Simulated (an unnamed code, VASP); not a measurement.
# MoS2: VASP beside the unnamed code

```
Mo S
1.0
     3.19309    0.00000    0.00000
    -1.59655    2.76530    0.00000
     0.00000    0.00000   29.39565
Mo S
1 2
Cartesian
  0.0000 1.8435 9.0000
  1.5965 0.9218 10.5835
  0.0000 0.0000 7.4165
```

Alike in both runs: functional PBE; k mesh 18 × 18 × 1; occupations gaussian, width 0.1 eV; no spin polarisation.

The unnamed code relaxed the structure, and its values are those at the end. VASP's run is a single point on that final structure, the one shown.

|  | VASP | unnamed code |
| --- | --- | --- |
| version | VASP 6.6.1 | unnamed code |
| potentials or method | VASP PAW PBE potentials, release 64 (Mo_sv, S) | scalar-relativistic, plane waves, PAW |
| plane-wave cutoff (eV) | 520 | 420 |
| valence electrons in the cell | 26 | 26 |

|  | VASP | unnamed code | unnamed code less VASP |
| --- | --- | --- | --- |
| gap on the k mesh at the Fermi level (eV) | none | none | - |
| rms of the force components (eV/Å) | 0.005 | 0.001 | -0.0038 |

A gap of «none» marks a metal or a gap that the smearing closes.

Cost of the runs:

|  | VASP | unnamed code |
| --- | --- | --- |
| wall time | not given | 22 s |
| run on | 1 core | 4 threads |
| processor | Intel Xeon Platinum 8259CL (Skylake/Cascade Lake) | Arm Neoverse N1 |
| launch command | `mpirun -np 1 vasp_std > vasp.out` | `dft run input.yaml --threads 4 --pin off --max-ram 12288MiB --backend cpu --events-out ev --progress --plain --runs-dir out` |

Each time is that of a single run on a shared host, so it is rough. The unnamed code's time covers its whole relaxation, of 4 steps. The unnamed code was a development build.
